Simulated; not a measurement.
Run on AuCClO

System: AuCClO (parent space group No. 59, strained and rattled), 8 atoms in the cell.

Input (lattice in Å, positions in fractions of it; a bare `kind: paw` takes the build's default datasets)
```yaml
crystal:
  lattice:
    - [-6.312635, 0.088921, 0.028653]
    - [0.032437, 0.014605, -7.314765]
    - [0.10937, -7.735753, 0.015868]
  atoms:
    - { symbol: Au, position: [0.83792, 0.318693, 0.713329] }
    - { symbol: Au, position: [0.350776, 0.354901, 0.222332] }
    - { symbol: C, position: [0.848633, 0.052562, 0.725677] }
    - { symbol: C, position: [0.340154, 0.604861, 0.220212] }
    - { symbol: Cl, position: [0.346179, 0.05253, 0.217519] }
    - { symbol: Cl, position: [0.849392, 0.626937, 0.721906] }
    - { symbol: O, position: [0.856256, 0.90315, 0.716517] }
    - { symbol: O, position: [0.33761, 0.77636, 0.218615] }
kpoints:
  mp_grid: { grid: [2, 2, 2] }
hamiltonian:
  xc: pbe
  pseudopotentials: { kind: paw }
scf:
  occupations: { method: fermi_dirac, width: 0.15 }
output:
  forces: true
  stress: true
basis:
  ecutwfc: 400
```

Theory: PBE, plane waves, PAW datasets (generated soft set 1).

Output, in brief

```json
{
 "Pressure": "3.46 GPa",
 "Largest force": "12.606 eV/Å on O8",
 "Smearing term TS": "0.0 meV/atom",
 "Valence electrons": "72",
 "Irreducible k-points": "8",
 "CPU time": "about 9 core-seconds on a shared host"
}
```

| atom | Fx (eV/Å) | Fy (eV/Å) | Fz (eV/Å) |
| --- | --- | --- | --- |
| Au1 | -0.226 | -0.645 | 0.640 |
| Au2 | 0.174 | 0.089 | 0.528 |
| C3 | 0.560 | 0.268 | -7.068 |
| C4 | -0.092 | -0.011 | -8.340 |
| Cl5 | -0.213 | -0.020 | -4.798 |
| Cl6 | 0.225 | 0.175 | 5.801 |
| O7 | -0.559 | 0.201 | 0.632 |
| O8 | 0.130 | -0.058 | 12.605 |

Stress tensor in GPa, compression positive:
```
-0.09 -0.04  0.10
-0.04 -0.17  0.12
 0.10  0.12 10.64
```

The stress includes the program's correction for the finite plane-wave basis.

The cutoff lies below the one recommended for these datasets. The k-mesh is modest, so these values aren't fully converged in k.
